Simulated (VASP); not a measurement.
# NaF in VASP: notebook

The runs below take NaF through relaxation of the atoms, with LDA.

All numbers are computed with VASP 6.6.1; they aren't measurements. Logs are shortened: lines on timing, memory, paths and dates and some standing lists are left out, and cuts for length are marked.

## (1) Starting point

The cell holds a slab with vacuum, 12 atoms: a = 3.180 Å, b = 3.180 Å, c = 25.242 Å, α = 90.00°, β = 90.00°, γ = 90.00°.

The cell was built by a generator and needn't be a form met in nature.

## (2) Relaxation of the atoms, LDA

File INCAR:

```
PREC = Accurate ; ENCUT = 520
EDIFF = 1E-7 ; ISMEAR = 0
SIGMA = 0.03 ; LREAL = F
LASPH = T ; NELM = 120
ALGO = Normal ; ISIF = 2
LWAVE = F ; LCHARG = F
LDIPOL = T ; IDIPOL = 3
DIPOL = 0.5 0.5 0.500 ; IBRION = 2
NSW = 90 ; EDIFFG = -0.01
KPAR = 4
```

File KPOINTS:

```
regular mesh
0
Gamma
  8 8 1
```

File POSCAR:

```
NaF
1.0
    3.1797460600      0.0000000000      0.0000000000
    0.0000000000      3.1797460600      0.0000000000
    0.0000000000      0.0000000000     25.2421000000
Na F
6 6
Direct
    0.0000000000      0.0000000000      0.2773144900
    0.5000000000      0.5000000000      0.3663886900
    0.0000000000      0.0000000000      0.4554629000
    0.5000000000      0.5000000000      0.5445371000
    0.0000000000      0.0000000000      0.6336113100
    0.5000000000      0.5000000000      0.7226855100
    0.5000000000      0.5000000000      0.2773144900
    0.0000000000      0.0000000000      0.3663886900
    0.5000000000      0.5000000000      0.4554629000
    0.0000000000      0.0000000000      0.5445371000
    0.5000000000      0.5000000000      0.6336113100
    1.0000000000      1.0000000000      0.7226855100
```

Potentials or basis: VASP PAW LDA potentials, release 64 (Na_pv, F).

Started as:

```sh
$ cat potpaw_LDA.64/Na_pv/POTCAR potpaw_LDA.64/F/POTCAR > POTCAR
$ mpirun -np 4 vasp_std > vasp.out
```

OUTCAR:

```text
PREC = Accurate
   ENCUT = 520
   EDIFF = 1E-7
   ISMEAR = 0
   LREAL = F
   LASPH = T
   NELM = 120
   ISIF = 2
   IBRION = 2
   NSW = 90
   EDIFFG = -0.01

 ion  position               nearest neighbor table
   1  0.000  0.000  0.277-   8 2.25   7 2.25   7 2.25   7 2.25   7 2.25
   2  0.500  0.500  0.366-   7 2.25   8 2.25   8 2.25   8 2.25   8 2.25   9 2.25
   3  0.000  0.000  0.455-  10 2.25   9 2.25   9 2.25   9 2.25   9 2.25   8 2.25
   4  0.500  0.500  0.545-   9 2.25  10 2.25  10 2.25  10 2.25  10 2.25  11 2.25
   5  0.000  0.000  0.634-  12 2.25  11 2.25  11 2.25  11 2.25  11 2.25  10 2.25
   6  0.500  0.500  0.723-  11 2.25  12 2.25  12 2.25  12 2.25  12 2.25
   7  0.500  0.500  0.277-   2 2.25   1 2.25   1 2.25   1 2.25   1 2.25
   8  0.000  0.000  0.366-   1 2.25   2 2.25   2 2.25   2 2.25   2 2.25   3 2.25
   9  0.500  0.500  0.455-   4 2.25   3 2.25   3 2.25   3 2.25   3 2.25   2 2.25
  10  0.000  0.000  0.545-   3 2.25   4 2.25   4 2.25   4 2.25   4 2.25   5 2.25
  11  0.500  0.500  0.634-   6 2.25   5 2.25   5 2.25   5 2.25   5 2.25   4 2.25
  12  0.000  0.000  0.723-   5 2.25   6 2.25   6 2.25   6 2.25   6 2.25

  LATTYP: Found a simple tetragonal cell.
 ALAT       =     3.1797460600
 C/A-ratio  =     7.9384012194

  Lattice vectors:

 A1 = (   3.1797460600,   0.0000000000,   0.0000000000)
 A2 = (   0.0000000000,   3.1797460600,   0.0000000000)
 A3 = (   0.0000000000,   0.0000000000,  25.2421000000)

Analysis of symmetry for initial positions (statically):
=====================================================================
 Subroutine PRICEL returns:
 Original cell was already a primitive cell.

 Routine SETGRP: Setting up the symmetry group for a
 simple tetragonal supercell.

 Subroutine GETGRP returns: Found 16 space group operations
 (whereof  8 operations were pure point group operations)
 out of a pool of 16 trial point group operations.

The static configuration has the point symmetry C_4v.
 The point group associated with its full space group is D_4h.

Analysis of symmetry for dynamics (positions and initial velocities):
=====================================================================
 Subroutine PRICEL returns:
 Original cell was already a primitive cell.

 Routine SETGRP: Setting up the symmetry group for a
 simple tetragonal supercell.

 Subroutine GETGRP returns: Found 16 space group operations
 (whereof  8 operations were pure point group operations)
 out of a pool of 16 trial point group operations.

The dynamic configuration has the point symmetry C_4v.
 The point group associated with its full space group is D_4h.

 Subroutine INISYM returns: Found 16 space group operations
 (whereof  8 operations are pure point group operations),
 and found     1 'primitive' translations

----------------------------------------------------------------------------------------

                                     Primitive cell

  volume of cell :     255.2174

  direct lattice vectors                    reciprocal lattice vectors
     3.179746060  0.000000000  0.000000000     0.314490523  0.000000000  0.000000000
     0.000000000  3.179746060  0.000000000     0.000000000  0.314490523  0.000000000
     0.000000000  0.000000000 25.242100000     0.000000000  0.000000000  0.039616355

  length of vectors
     3.179746060  3.179746060 25.242100000     0.314490523  0.314490523  0.039616355

  position of ions in fractional coordinates (direct lattice)
     0.000000000  0.000000000  0.277314490
     0.500000000  0.500000000  0.366388690
     0.000000000  0.000000000  0.455462900
     0.500000000  0.500000000  0.544537100
     0.000000000  0.000000000  0.633611310
     0.500000000  0.500000000  0.722685510
     0.500000000  0.500000000  0.277314490
     0.000000000  0.000000000  0.366388690
     0.500000000  0.500000000  0.455462900
     0.000000000  0.000000000  0.544537100
     0.500000000  0.500000000  0.633611310
     0.000000000  0.000000000  0.722685510

  ion indices of the primitive-cell ions
   primitive index   ion index
                 1           1
                 2           2
                 3           3
                 4           4
                 5           5
                 6           6
                 7           7
                 8           8
                 9           9
                10          10
                11          11
                12          12

[... 32 lines left out ...]
  0.500000  0.000000  0.000000      2.000000
  0.125000  0.125000  0.000000      4.000000
  0.250000  0.125000  0.000000      8.000000
  0.375000  0.125000  0.000000      8.000000
  0.500000  0.125000  0.000000      4.000000
  0.250000  0.250000  0.000000      4.000000
  0.375000  0.250000  0.000000      8.000000
  0.500000  0.250000  0.000000      4.000000
  0.375000  0.375000  0.000000      4.000000
  0.500000  0.375000  0.000000      4.000000
  0.500000  0.500000  0.000000      1.000000
   k-points           NKPTS =     15   k-points in BZ     NKDIM =     15   number of bands    NBANDS=     50
   number of dos      NEDOS =    301   number of ions     NIONS =     12
   total plane-waves  NPLWV = 110592
   dimension x,y,z NGX =    24 NGY =   24 NGZ =  192
   dimension x,y,z NGXF=    48 NGYF=   48 NGZF=  384
   ions per type =               6   6
   NGX,Y,Z   is equivalent  to a cutoff of  12.55, 12.55, 12.65 a.u.
   NGXF,Y,Z  is equivalent  to a cutoff of  25.10, 25.10, 25.29 a.u.
 SYSTEM =  unknown system
   PREC   = accura    normal or accurate (medium, high low for compatibility)
   ISTART =      0    job   : 0-new  1-cont  2-samecut
   ICHARG =      2    charge: 1-file 2-atom 10-const
   ISPIN  =      1    spin polarized calculation?
   LNONCOLLINEAR =      F non collinear calculations
   LSORBIT =      F    spin-orbit coupling
   LASPH  =      T    aspherical Exc in radial PAW
   ENCUT  =  520.0 eV  38.22 Ry    6.18 a.u.   5.91  5.91 46.93*2*pi/ulx,y,z
   NELM   =    120;   NELMIN=  2; NELMDL= -5     # of ELM steps
   EDIFF  = 0.1E-06   stopping-criterion for ELM
   LREAL  =      F    real-space projection
   EDIFFG = -.1E-01   stopping-criterion for IOM
   NSW    =     90    number of steps for IOM
   IBRION =      2    ionic relax: 0-MD 1-quasi-New 2-CG
   NFREE  =      1    steps in history (QN), initial steepest desc. (CG)
   ISIF   =      2    stress and relaxation
   ISYM   =      2    0-nonsym 1-usesym 2-fastsym
   POTIM  = 0.5000    time-step for ionic-motion
   TEBEG  =    0.0;   TEEND  =   0.0 temperature during run
   PSTRESS=    0.0 pullay stress
   NELECT =      84.0000    total number of electrons
   NUPDOWN=      -1.0000    fix difference up-down
   EMIN   =  10.00;   EMAX   =-10.00  energy-range for DOS
   EFERMI =   0.00;   METHOD = LEGACY
   ISMEAR =     0;   SIGMA  =   0.03  broadening in eV -4-tet -1-fermi 0-gaus
   EFERMI_NEDOS =   21; number of points for ismear=-14 and -15
   IALGO  =     38    algorithm
   IMIX   =      4    mixing-type and parameters
     AMIX     =   0.40;   BMIX     =  1.00
     AMIX_MAG =   1.60;   BMIX_MAG =  1.00
  volume/ion in A,a.u.               =      21.27       143.52
  Fermi-wavevector in a.u.,A,eV,Ry     =   1.130311  2.135977 17.382832  1.277602
  Thomas-Fermi vector in A             =   2.267007
   LORBIT       =      0    0 simple, 1 ext, 2 COOP (PROOUT), +10 PAW based schemes
   GGA     = CA    functional components
   LHFCALC =     F    Hartree Fock is set to
   AEXX    =    0.0000 exact exchange contribution
   IVDW    =     0    specifies the selected vdW correction
   LEPSILON=     F    determine dielectric tensor
   LRPA    =     F    only Hartree local field effects (RPA)
 conjugate gradient relaxation of ions
 non-spin polarized calculation
 Gauss-broadening in eV      SIGMA  =   0.03
  energy-cutoff  :      520.00
  volume of cell :      255.22
 maximum number of plane-waves:      6952
 NGX is ok and might be reduce to    24
   NGX = 11   NGY = 11   NGZ = 93

--------------------------------------- Ionic step        1  -------------------------------------------

 number of electron      83.9999906 magnetization

 Free energy of the ion-electron system (eV)
  ---------------------------------------------------
  ext. energy  EPLUGINS =         0.00000000
  ---------------------------------------------------
  free energy    TOTEN  =       -55.48759251 eV

  energy without entropy =      -55.48759251  energy(sigma->0) =      -55.48759251

------------------------ aborting loop because EDIFF is reached ----------------------------------------

  FORCE on cell =-STRESS in cart. coord.  units (eV):
  Direction    XX          YY          ZZ          XY          YZ          ZX
  --------------------------------------------------------------------------------------
  -------------------------------------------------------------------------------------
  Total       -0.9534763     -0.9534763      0.0546310      0.0000000      0.0000000      0.0000000
  in kB       -5.9856336     -5.9856336      0.3429568      0.0000000      0.0000000      0.0000000
  external PRESSURE =      -3.8761035 kB  Pullay stress =       0.0000000 kB
[... 303 lines left out ...]
  FREE ENERGIE OF THE ION-ELECTRON SYSTEM (eV)
  ---------------------------------------------------
  free  energy   TOTEN  =       -55.4886969995 eV

  energy  without entropy=      -55.4886969995  energy(sigma->0) =      -55.48869700

 dipolmoment           0.000000      0.000000     -0.000000 electrons x Angstroem

--------------------------------------- Ionic step        8  -------------------------------------------

 number of electron      83.9999904 magnetization

 dipolmoment           0.000000      0.000000      0.000000 electrons x Angstroem

 Free energy of the ion-electron system (eV)
  ---------------------------------------------------
  ext. energy  EPLUGINS =         0.00000000
  ---------------------------------------------------
  free energy    TOTEN  =       -55.48879380 eV

  energy without entropy =      -55.48879380  energy(sigma->0) =      -55.48879380

 E-fermi :  -4.2932     XC(G=0):  -5.9927

 val. band max:       -4.4347077079   @ k =   0.0000   0.0000   0.0000
 cond. band min:       1.5659018633   @ k =   0.0000   0.0000   0.0000
 fundamental gap:      6.0006095711
 Fermi energy:        -4.2931835755

 k-point     1 :       0.0000    0.0000    0.0000
  band No.  band energies     occupation
      1     -23.7450      2.00000
      2     -23.7336      2.00000
      3     -23.5987      2.00000
      4     -23.5733      2.00000
      5     -23.3326      2.00000
      6     -23.3276      2.00000
[... 784 lines left out ...]
     49       8.7131      0.00000
     50       8.7131      0.00000

------------------------ aborting loop because EDIFF is reached ----------------------------------------

 vacuum level on the upper side and lower side of the slab       (xc-potential included)        -0.191        -0.191

  FORCE on cell =-STRESS in cart. coord.  units (eV):
  Direction    XX          YY          ZZ          XY          YZ          ZX
  --------------------------------------------------------------------------------------
  -------------------------------------------------------------------------------------
  Total       -0.9682034     -0.9682034     -0.0450184      0.0000000      0.0000000      0.0000000
  in kB       -6.0780858     -6.0780858     -0.2826121      0.0000000      0.0000000      0.0000000
  external PRESSURE =      -4.1462612 kB  Pullay stress =       0.0000000 kB
[... 27 lines left out ...]
  FREE ENERGIE OF THE ION-ELECTRON SYSTEM (eV)
  ---------------------------------------------------
  free  energy   TOTEN  =       -55.4887938037 eV

  energy  without entropy=      -55.4887938037  energy(sigma->0) =      -55.48879380

 reached required accuracy - stopping structural energy minimisation

 vacuum level on the upper side and lower side of the slab         2.560         2.560
```

Run time: 3.4 min. Hardware: 4 MPI ranks of AMD EPYC 9R45 (Zen 5), shared host; peak memory 0.32 GiB.

Results:

| Item | Value |
| --- | --- |
| Free energy | -55.4888 eV |
| Energy gained by relaxing | 0.1 meV/atom |
| Ionic steps | 8 |
| Largest force after relaxing | 0.009 eV/Å |
| Band gap on the k mesh | 6.00 eV, direct |

Forces in eV/Å, atoms in the order of the input:
```
Na   0.000  0.000 -0.007
Na   0.000  0.000  0.000
Na   0.000  0.000 -0.008
Na   0.000  0.000  0.008
Na   0.000  0.000  0.000
Na   0.000  0.000  0.007
F    0.000  0.000 -0.004
F    0.000  0.000 -0.009
F    0.000  0.000  0.005
F    0.000  0.000 -0.005
F    0.000  0.000  0.009
F    0.000  0.000  0.004
```

The path:
```tsv
step	energy change (eV)	largest force (eV/Å)	pressure (GPa)
1	0.0000	0.0677	-0.39
2	-0.0006	0.0446	-0.39
3	-0.0009	0.0234	-0.39
4	-0.0010	0.0134	-0.39
5	-0.0010	0.0181	-0.40
6	-0.0011	0.0104	-0.40
7	-0.0011	0.0101	-0.40
8	-0.0012	0.0087	-0.41
```

Final structure:
```
Na F
1.0
     3.17975    0.00000    0.00000
     0.00000    3.17975    0.00000
     0.00000    0.00000   25.24210
Na F
6 6
Direct
  0.00000 0.00000 0.27741
  0.50000 0.50000 0.36613
  0.00000 0.00000 0.45547
  0.50000 0.50000 0.54453
  0.00000 0.00000 0.63387
  0.50000 0.50000 0.72259
  0.50000 0.50000 0.27675
  0.00000 0.00000 0.36629
  0.50000 0.50000 0.45536
  0.00000 0.00000 0.54464
  0.50000 0.50000 0.63371
  0.00000 0.00000 0.72325
```

Levels at points of the mesh, in eV from the valence-band top:
```
           k point  band 40  band 41  band 42  band 43  band 44  band 45
(0.00, 0.00, 0.00)    -0.02     0.00     0.00     6.00     6.08     6.88
(0.50, 0.00, 0.00)    -0.28    -0.15    -0.15     9.64     9.64     9.91
(0.50, 0.50, 0.00)    -0.52    -0.23    -0.23    12.63    12.63    13.01
```

(Continued in part 2 of 2.)
